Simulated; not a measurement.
Theory: DFT PBE, scalar-relativistic, plane waves, PAW. All cells share a 420 eV cutoff and Γ-centred k meshes spaced at most about 0.3 Å⁻¹ (2π included). No spin polarisation.

These are static total energies at zero pressure.

Compare these two cells of WCl₄F₂, each relaxed at this level.

1.

```cif
data_structure
_symmetry_space_group_name_H-M 'P-1'
_symmetry_Int_Tables_number 2
_cell_length_a 6.4067
_cell_length_b 6.6650
_cell_length_c 6.8993
_cell_angle_alpha 94.750
_cell_angle_beta 115.698
_cell_angle_gamma 115.675
_cell_volume 225.57
loop_
_atom_site_label
_atom_site_type_symbol
_atom_site_symmetry_multiplicity
_atom_site_Wyckoff_symbol
_atom_site_fract_x
_atom_site_fract_y
_atom_site_fract_z
_atom_site_occupancy
W1 W 1 a 0.00000 0.00000 0.00000 1
Cl1 Cl 2 i 0.55836 0.68655 0.79825 1
Cl2 Cl 2 i 0.88211 0.19728 0.75461 1
F1 F 2 i 0.07806 0.86493 0.81299 1
```

2.

```cif
data_structure
_symmetry_space_group_name_H-M 'Imm2'
_symmetry_Int_Tables_number 44
_cell_length_a 7.4835
_cell_length_b 10.4818
_cell_length_c 6.5607
_cell_angle_alpha 90.000
_cell_angle_beta 90.000
_cell_angle_gamma 90.000
_cell_volume 514.62
loop_
_atom_site_label
_atom_site_type_symbol
_atom_site_symmetry_multiplicity
_atom_site_Wyckoff_symbol
_atom_site_fract_x
_atom_site_fract_y
_atom_site_fract_z
_atom_site_occupancy
W1 W 2 a 0.00000 0.00000 0.00919 1
Cl1 Cl 4 c 0.22131 0.00000 0.24888 1
Cl2 Cl 4 d 0.50000 0.28093 0.49561 1
F1 F 4 c 0.17289 0.00000 0.80191 1
```

Task: Which form is favoured at zero pressure, and by what margin per atom?

Result: Cell 1 is lower, by 8 meV/atom. Cell 1 has space group P-1 (No. 2), 32.2 Å³/atom and a gap of 1.82 eV on its mesh; cell 2 has space group Imm2 (No. 44), 36.8 Å³/atom and a gap of 2.22 eV. In cell 1, around W lie 2 F at 1.87 Å and 4 Cl at 2.30 Å; Cl on its first site has 1 W at 2.30 Å; F is surrounded by 1 W at 1.87 Å; 1 more site not described. In cell 2, W is surrounded by 2 F at 1.88 Å and 4 Cl at 2.28–2.30 Å; around Cl on its first site lies 1 W at 2.28 Å; F is surrounded by 1 W at 1.88 Å; 1 more site not described. Both come from invented guesses.

Weakly bound directions are ill-defined at this level, which has no dispersion term (P-1, Imm2), and this can change margins and order among such cells. These runs have no spin–orbit coupling, which can matter for W. Kohn–Sham gaps at this level usually fall short of measured ones. Cells relaxed within their symmetry can be saddle points.
